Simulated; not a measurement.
The cell is CaS built on the CsCl prototype; cell and atoms were relaxed with r2SCAN. The symmetry is Pm-3m (No. 221, cubic); a = 3.477 Å in the conventional setting, 21.02 Å³ an atom. Ca has 8 S at 3.01 Å; S has 8 Ca at 3.01 Å.

```yaml
crystal:
  lattice:
    - [3.47687, 0.00000, 0.00000]
    - [0.00000, 3.47687, 0.00000]
    - [0.00000, 0.00000, 3.47687]
  atoms:
    - { symbol: Ca, position: [0.00000, 0.00000, 0.00000] }
    - { symbol: S, position: [0.50000, 0.50000, 0.50000] }
```

5 runs of the program on this cell differ in the functional (and in the settings that go with it). Levels are in eV from each run's valence top; v1 is the last filled band, c1 the first empty one.

Run A, mean stress +0.6 GPa (compression positive):
```
point     v2     v1    c1    c2
    Γ  -0.74  -0.74  1.45  1.45
    X  -0.97  -0.97  2.53  5.45
    M  -3.30   0.00  1.34  3.55
    R  -3.60  -3.60  4.82  4.82
```

Run B, mean stress -4.4 GPa (compression positive):
```
point     v2     v1    c1    c2
    Γ  -0.74  -0.74  1.25  1.25
    X  -0.99  -0.99  2.32  5.32
    M  -3.33   0.00  1.12  3.40
    R  -3.65  -3.65  4.64  4.64
```

Run C, mean stress 0.0 GPa (compression positive):
```
point     v2     v1    c1    c2
    Γ  -0.85  -0.85  3.17  3.17
    X  -1.05  -1.05  4.53  7.44
    M  -3.72   0.00  2.96  5.49
    R  -3.99  -3.99  6.42  6.42
```

Run D, mean stress 0.0 GPa (compression positive):
```
point     v2     v1    c1    c2
    Γ  -0.76  -0.76  1.86  1.86
    X  -0.97  -0.97  2.98  5.94
    M  -3.40   0.00  1.79  4.09
    R  -3.69  -3.69  5.34  5.34
```

Run E, mean stress 0.0 GPa (compression positive):
```
point     v2     v1    c1    c2
    Γ  -0.84  -0.84  2.47  2.47
    X  -1.02  -1.02  3.80  6.74
    M  -3.67   0.00  2.26  4.78
    R  -3.94  -3.94  5.71  5.71
```

**Question.** Match the runs to LDA, PBE, r2SCAN, HSE06, PBE0.

**Answer.** A is PBE, B is LDA, C is PBE0, D is r2SCAN, E is HSE06. In order of the gap: LDA 1.12, PBE 1.34, r2SCAN 1.79, HSE06 2.26, PBE0 2.96 eV.

(Calculated; spin-unpolarised; the phase may be known or hypothetical.)

The program warns that its thresholds are loose for a hybrid's stress.

The meshes of the hybrids are coarse, so their gaps aren't converged to the digits shown.

Wall time of the runs with 2 atoms in the input: LDA single point, 0.79 s; PBE band structure, 0.93 s; PBE relaxation, 1.5 s; r2SCAN single point, 2.5 s; r2SCAN relaxation, 4.8 s; PBE0 single point, 28 s; HSE06 single point, 37 s. They ran on 2 threads of AMD EPYC 7R43 (Zen 3). Launch command: `dft run input.yaml --threads 2 --pin off --max-ram 2211MiB --backend cpu --events-out ev --progress --plain --runs-dir out`. The times give a sense of scale, and aren't a controlled comparison. The hosts were shared, and the program was a development build.
